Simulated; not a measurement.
## Structure optimisation: cobalt, omega (AlB2-type)

Theory: DFT, PBE, plane waves (420 eV) with PAW, scalar-relativistic.

k-point mesh 9×9×13, Fermi-Dirac smearing 0.1 eV, no spin polarisation. Cell and atoms relax.

Starting structure:

```yaml
crystal:
  lattice:
    - [3.9701439143, 0.0, 0.0]
    - [-1.9850719572, 3.4382454865, 0.0]
    - [0.0, 0.0, 2.4336982195]
  atoms:
    - { symbol: Co, position: [0.0, 0.0, 0.0] }
    - { symbol: Co, position: [0.3333333333, 0.6666666667, 0.5] }
    - { symbol: Co, position: [0.6666666667, 0.3333333333, 0.5] }
hamiltonian:
  xc: pbe
  pseudopotentials:
    kind: paw
    paw:
      Co: "pseudopotentials/Co.paw"
basis:
  ecutwfc: 420
  fft_grid_basis: typed
kpoints:
  mp_grid: { grid: [9, 9, 13], shift: [0, 0, 0] }
magnetization:
  spin_polarized: false
scf:
  occupations: { method: fermi_dirac, width: 0.1 }
relax:
  max_steps: 60
  f_tol: 0.01
  cell: {}
```

Task: The pressure at the start is -9.9 GPa. By how much does the volume change?

Result: From 11.07 to 10.57 Å³ per atom, -4.5 %. The final cell has a = 3.910 Å, c = 2.396 Å (c/a = 0.613).

Task: How much energy does the relaxation gain?

Result: 16.2 meV per atom.

Spin polarisation is off here; a magnetic state may lie lower.

The PBE relaxation behind this (3 atoms in its input) took 37 s of wall time on one thread of Intel Xeon Platinum 8259CL (Skylake/Cascade Lake). The command was `dft run input.yaml --threads 1 --pin off --max-ram 3584MiB --backend cpu --events-out ev --progress --plain --runs-dir out`. The host was shared, and the program was a development build.
